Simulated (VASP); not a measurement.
Wanted: the native input for a VASP 6.6.1 run.

```
Task                   : single point
Functional             : PBE
Potentials or basis    : VASP PAW PBE potentials, release 64 (S, Hf_pv)
Cutoff                 : 520 eV
k mesh                 : 6 × 6 × 1
Occupations            : gaussian, width 0.04 eV
Spin                   : no spin polarisation
Dipole correction      : yes
Further INCAR settings : ALGO = Fast; EDIFF = 1e-07; NBANDS = 43
```

The structure of HfS2 lies in POSCAR:

```
HfS2
1.0
    0.0000000000      6.2572776122      0.0000000000
   -5.4189613707     -3.1286388061      0.0000000000
    0.0000000000      0.0000000000     21.0800000000
S Hf
6 3
Direct
    0.6666670000      0.6666670000      0.3526498209
    0.3335122197      1.0007251985      0.3526484804
    0.9994619152      0.3335173402      0.3526508782
    0.3328275144      0.3339025830      0.4908946216
    1.0005376205      0.6673592316      0.4908938338
    0.6662748833      0.9996438594      0.4908926311
    0.3332182711      0.6669722253      0.4215209303
   -0.0001186223      0.0003016780      0.4217202133
    0.6665436139      0.3336307829      0.4216897362
```

The cell was built by a generator and needn't be a form met in nature.

One way to write it, as run:

INCAR

```
SYSTEM = HfS2
PREC = Accurate
ENCUT = 520
EDIFF = 1E-7
ISMEAR = 0
SIGMA = 0.04
LREAL = .False.
LASPH = .True.
NELM = 100
ALGO = Fast
ISIF = 2
LWAVE = .False.
LCHARG = .False.
LDIPOL = .True.
IDIPOL = 3
DIPOL = 0.5 0.5 0.422
GGA = PE
NBANDS = 43
```

KPOINTS

```
regular mesh
0
Gamma
  6 6 1
  0 0 0
```

Potentials or basis: VASP PAW PBE potentials, release 64 (S, Hf_pv).

Run with:

```sh
$ cat potpaw_PBE.64/S/POTCAR potpaw_PBE.64/Hf_pv/POTCAR > POTCAR
$ mpirun -np 1 vasp_std > vasp.out
```

It gave:

- Largest force: 0.067 eV/Å
- Band gap on the k mesh: 1.21 eV

Caveat: spin-orbit coupling is left out, which moves the levels of the heavy elements.

Wall time 8.9 min on 1 thread of Intel(R) Xeon(R) 6975P-C (Granite Rapids), with other jobs on the host, peak memory 0.84 GiB.
